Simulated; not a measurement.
Energy ranking of LiBr₃ structures

Method: DFT PBE, scalar-relativistic, plane waves, PAW. All cells share a 420 eV cutoff and Γ-centred k meshes spaced at most about 0.3 Å⁻¹ (about 0.25 or finer for metals, 2π included). No spin polarisation.

The zero of energy is the elements' standard structures at the same level; no fitted shifts are applied. The references include crystalline Br.

Temperature and zero-point effects are left out. The comparison covers the computed candidates alone. Weakly bound directions are ill-defined at this level, which has no dispersion term (P6_3/m), and this can change margins and order among such cells. The reference form of Br is held partly by dispersion forces, which this level lacks.

Invented guesses were relaxed alike, and ends that match in structure were merged. ΔE counts from the first row. Coordination counts Br atoms around Li (those within 1.25 times the shortest such distance or 1.15 times the sum of covalent radii; a plus sign parts nearer from farther groups; the shortest distance is added where it is long for a bond). The ends were matched against large subsets of the Crystallography Open Database and the Materials Project, so a missing match doesn't prove that a structure is unreported.

```csv
#,reached from,type and space group,atoms,Å³/atom,coordination,ΔE (meV/atom),gap on mesh (eV),in databases
1,AlF3 type (R-3c),R-3c (No. 167),8,33.0,Li 6,0,0.00,no match
2,BCl3 type (P6_3/m),P6_3/m (No. 176),8,32.3,Li 3,71,0.00,no match
3,Fe3Sn type (Pm-3m),Pm-3m (No. 221),4,26.8,Li 12 from 3.4 Å,296,0.00,no match
4,BiF3 (D0_3) type (Fm-3m),"BiF3 (D0_3), Fm-3m (No. 225)",4,26.9,Li 8+6 from 3.3 Å,330,0.00,no match
```

The lowest: Space group R-3c (No. 167), trigonal, a = 6.191 Å, c = 23.883 Å. Li has 6 Br at 2.68 Å; around Br lie 2 Li at 2.68 Å and 4 Br at 3.11 Å. Its energy over the elements is −0.51 eV/atom. It lies below the elements, which doesn't yet make it stable against other compounds or structures. An observed structure of this formula, if there is one, may be missing.

```
Li Br
1.0
     3.09554    1.78721    7.96112
    -3.09554    1.78721    7.96112
     0.00000   -3.57442    7.96112
Li Br
2 6
Cartesian
  0.0000 0.0000 11.9417
  0.0000 0.0000 0.0000
  -0.1947 -1.7872 9.9514
  1.6451 0.7250 9.9514
  -1.4504 1.0622 9.9514
  0.1947 1.7872 13.9320
  -1.6451 -0.7250 13.9320
  1.4504 -1.0622 13.9320
```

The second: Space group P6_3/m (No. 176), hexagonal, a = 5.994 Å, c = 8.296 Å. Li is surrounded by 3 Br at 2.60 Å and 3 Br at 3.39 Å; around Br lie 1 Li at 2.60 Å, 4 Br at 3.07 Å and 1 Li at 3.39 Å. Counting Br atoms around Li, the first has Li 6 and the second has Li 3. Cells relaxed within their symmetry can be saddle points.

```xyz
8
Lattice="5.9941 0.0000 0.0000 -2.9971 5.1911 0.0000 0.0000 0.0000 8.2957" Properties=species:S:1:pos:R:3 pbc="T T T"
Li    0.0000    3.4607    2.0739
Li    2.9971    1.7304    6.2218
Br    4.6924    1.2064    2.0739
Br    1.3015    4.6670    6.2218
Br    2.6032    3.4606    2.0739
Br   -1.6954    3.9847    6.2218
Br    1.6956    0.5241    2.0739
Br    0.3939    1.7305    6.2218
```

Some candidate types were left out of the draw beforehand, so a known form may be missing.
